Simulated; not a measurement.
An input (plane waves, PAW) for HfPt (CsCl-type structure) that has something wrong with it:

```yaml
crystal:
  lattice:
    - [3.333129861, 0.0, 0.0]
    - [0.0, 3.333129861, 0.0]
    - [0.0, 0.0, 3.333129861]
  atoms:
    - { symbol: Hf, position: [0.0, 0.0, 0.0] }
    - { symbol: Pt, position: [0.5, 0.5, 0.5] }
basis:
  ecutwfc: 420
  ecutrho_ratio: 4
kpoints:
  mp_grid: { grid: [1, 1, 1] }
hamiltonian:
  xc: pbe
scf:
  occupations: { method: gaussian, width: 0.05 }
  max_iter: 100
output:
  forces: true
  stress: true
```

Launched as:
```sh
dft run input.yaml --threads 2 --pin off --max-ram 2662MiB --backend cpu --events-out ev --progress --plain --runs-dir out
```

What the program printed:

SCF trace (energy estimate counted from the last row):
```tsv
iteration	ΔE (eV)	density residual (eV)
1	-0.307	1.51e0
2	-0.134	6.48e-1
3	-0.016	2.29e-2
4	1.6e-03	4.41e-3
5	-1.9e-04	3.11e-4
6	-2.4e-05	3.20e-5
7	-1.0e-06	4.53e-6
8	0.000	2.24e-7
9	0.000	8.24e-9
```

```
SCF 1 converged in 9 iterations: F = -28250.731677 eV  dr2 = 8.24e-9
SCF converged after 9 iterations
Free energy (F): -28250.731677 eV
E sigma→0 (E₀):  -28250.703468 eV
Entropy (-TS):   -0.056419 eV (-28.209 meV/atom)
Fermi energy:    23.583223 eV
--- Forces (eV/Å), atoms counted from 1 ---
  atom   1  Hf     0.00000000     0.00000000     0.00000000
  atom   2  Pt     0.00000000     0.00000000     0.00000000
--- Stress (GPa, compression-positive) ---
      -25.495428       0.000000       0.000000
        0.000000     -25.495428       0.000000
        0.000000       0.000000     -25.495428
  P = ⅓ Tr σ = -25.4954 GPa (-254.954 kbar)
```

What is wrong with it?

One k-point for a small cell. Against the sound input: kpoints.mp_grid.grid: [10, 10, 10] → [1, 1, 1] (the cap on iterations is only a precaution).

The run converged all the same; its pressure of -25 GPa shows the fault against the sound run's. Its energy lies -2212 meV/atom from the sound one. It ran for 0.32 s on 2 threads of Arm Neoverse V2, on a shared host, peak memory 0.27 GiB. The run before the change (PBE, 420 eV, 10×10×10 mesh) gave:

| run | P (GPa) | gap on the mesh (eV) | cell moment (μB) | largest force component (eV/Å) |
| --- | --- | --- | --- | --- |
| sound | 0.1 | metal | – | 0.000 |
| spoiled | -25.5 | 0 (bands touch) | – | 0.000 |

The start was a prototype's sites filled with these elements; the Crystallography Open Database holds the compound in this structure.
